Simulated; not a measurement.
Input file of a DFT run on LuN with the program:

```yaml
crystal:
  lattice:
    - [0.0, 2.4578012525, 2.4578012525]
    - [2.4578012525, 0.0, 2.4578012525]
    - [2.4578012525, 2.4578012525, 0.0]
  atoms:
    - { symbol: Lu, position: [0.5, 0.5, 0.5] }
    - { symbol: "N", position: [0.0, 0.0, 0.0] }
basis:
  ecutwfc: 420
  ecutrho_ratio: 4
kpoints:
  mp_grid: { grid: [12, 12, 12] }
hamiltonian:
  xc: pbe
scf:
  occupations: { method: gaussian, width: 0.05 }
output:
  forces: true
  stress: true
  eigenvalues: true
```

Launched as:
```sh
dft run input.yaml --threads 2 --pin off --max-ram 3072MiB --backend cpu --events-out ev --progress --plain --runs-dir out
```

The start was a prototype's sites filled with these elements; the Crystallography Open Database holds the compound in this structure.

What the program printed, in part:

```
Pseudopotentials: kind: paw
Pseudopotential: Lu, paw, valence charge 25, recommended cutoff 420 eV (normal), Lu.paw
Pseudopotential: N, paw, valence charge 5, recommended cutoff 420 eV (normal), N.paw
Crystal: 2 atoms, lattice volume = 29.694 Å³
Basis set: ecut = 420 eV, 561 PW (Γ), exchange–correlation on 48×48×48 points (8 copies of the dense FFT grid, shifted against one another)
Bands: 19, of which v1, the nominal top of the filled ones, is band 15 counted from 1 (14 counted from 0)
Symmetry: 48 space group operations
Space group: Fm-3m (ITA 225), of the structure as read, at distance tolerance 3.1e-5 Å
k-points: 72 of 1728
Initial density: superposition of atomic densities (neutral atoms: chi_scale 0, normalization atom), corrected by the library's trained network
Initial wavefunctions: pseudopotential atomic-orbital guess
Functional: x = pbe(κ = 0.804, μ = 0.21951), c = pbe(β = 0.06672)
```

```
SCF iter   1: F=—  HF=-15119.830557 eV  |F-HF|=—  |Δ(HF+E_count)|=         —  Δρ=6.44e-4  dr2=7.98e-5
SCF iter   2: F=—  HF=-15119.828354 eV  |F-HF|=—  |Δ(HF+E_count)|=   2.20e-3  Δρ=3.33e-4  dr2=6.95e-6
SCF iter   3: F=—  HF=-15119.828353 eV  |F-HF|=—  |Δ(HF+E_count)|=   2.10e-7  Δρ=2.31e-4  dr2=4.77e-6
SCF iter   4: F=—  HF=-15119.828367 eV  |F-HF|=—  |Δ(HF+E_count)|=   1.36e-5  Δρ=4.66e-5  dr2=2.62e-7
SCF iter   5: F=—  HF=-15119.828368 eV  |F-HF|=—  |Δ(HF+E_count)|=   6.22e-7  Δρ=1.91e-5  dr2=2.38e-8
SCF iter   6: F=-15119.828368 eV  HF=-15119.828368 eV  |F-HF|=9.75e-9  |Δ(HF+E_count)|=   1.85e-7  Δρ=5.71e-6  dr2=7.37e-9
```

```
SCF 1 converged in 6 iterations: F = -15119.828368 eV  dr2 = 7.37e-9
SCF converged after 6 iterations
Free energy (F): -15119.828368 eV
E sigma→0 (E₀):  -15119.828367 eV
Entropy (-TS):   -0.000002 eV (-0.001 meV/atom)
Fermi energy:    15.051840 eV
--- Per-component energies (eV) ---
  E_band       = 96.253249
  E_kinetic    = 546.623832
  E_local      = -6416.281062  (includes V_loc(G=0)·N_el)
  E_nonlocal   = 619.929195
  E_hartree    = 2672.959532
  E_xc         = -279.091681
  E_vxc        = -335.749443  (∫ρ·V_xc dr)
  E_paw        = -7499.934371  (= ΣΔE_a)
  E_vpaw       = 335.813034  (= ΣTr[D̂ρ^β])
  E_aug_tail   = 0.000123  (compensation charges beyond the density's cutoff)
  E_ewald      = -4764.033934
  E_smearing   = -0.000002  (= −TS)
--- Forces (eV/Å), atoms counted from 1 ---
  atom   1  Lu     0.00000000     0.00000000     0.00000000
  atom   2  N      0.00000000     0.00000000     0.00000000
--- Stress (GPa, compression-positive) ---
      -13.368180       0.000000       0.000000
        0.000000     -13.368180       0.000000
        0.000000       0.000000     -13.368180
  P = ⅓ Tr σ = -13.3682 GPa (-133.682 kbar)
```

In short (PBE): pressure -13.4 GPa, gap on the mesh 0.20 eV.

Run time: 0.81 s on 2 threads of Intel(R) Xeon(R) 6975P-C (Granite Rapids), on a shared host, peak memory 0.39 GiB.

Total energies depend on the potentials used, so only differences within one code and one set of settings carry meaning.

Spin–orbit coupling, which matters for such heavy elements, is left out. A gap on the mesh alone may be smaller, or close, between its points.
